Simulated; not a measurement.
# Calculated 63Cu nuclear quadrupole resonance for BaCu₂S₂

Cell: a refined structure from the COD, ions relaxed with PBE at fixed cell.

```cif
data_BaCu2S2
_symmetry_space_group_name_H-M 'Pnma'
_symmetry_Int_Tables_number 62
_cell_length_a 9.2458
_cell_length_b 4.0389
_cell_length_c 10.3523
_cell_angle_alpha 90.000
_cell_angle_beta 90.000
_cell_angle_gamma 90.000
loop_
_atom_site_label
_atom_site_type_symbol
_atom_site_symmetry_multiplicity
_atom_site_Wyckoff_symbol
_atom_site_fract_x
_atom_site_fract_y
_atom_site_fract_z
Ba Ba 4 c 0.2408 0.7500 0.6758
Cu5 Cu 4 c 0.0564 0.7500 0.3860
Cu9 Cu 4 c 0.5831 0.7501 0.5441
S13 S 4 c 0.5200 0.2500 0.6674
S17 S 4 c 0.1569 0.2500 0.4591
```

One atom of each set is listed; the run and its k-mesh use a cell of 20 atoms with edges of 9.25, 10.35, 4.04 Å.

Level of theory: DFT, r2SCAN, plane waves and PAW, scalar-relativistic, 500 eV cutoff, Γ-centred 3×3×7 k-points, Fermi–Dirac smearing 0.02 eV.

63Cu: I = 3/2, Q = -220.0 mb (year-2017 value). Static lattice, zero field.

(1) At which frequencies do the 63Cu NQR lines lie?

(2) And for Cu-65 (I = 3/2, Q = -204.0 mb) on Cu5?

Answers

(1) For I = 3/2 there is one line, ν = (|C_Q|/2)(1 + η²/3)^½.

```csv
site,atoms,V_zz (10²¹ V/m²),C_Q (MHz),η,line frequencies (MHz)
Cu5,4,-2.86,15.2,0.98,8.75
Cu9,4,-1.00,5.32,0.88,2.98
```

(2) C_Q scales with Q to 14.1 MHz, with lines at 8.11 MHz.

Timing: the run behind this (20 atoms in its input) took 4.8 min of wall time on one thread of Intel Xeon Platinum 8259CL (Skylake/Cascade Lake), with a peak memory of 1.8 GiB. Command: `dft run input.yaml --threads 1 --pin off --max-ram 3072MiB --backend cpu --events-out ev --progress --plain --runs-dir out`. The host was shared, so the time is rough. The program was a development build.
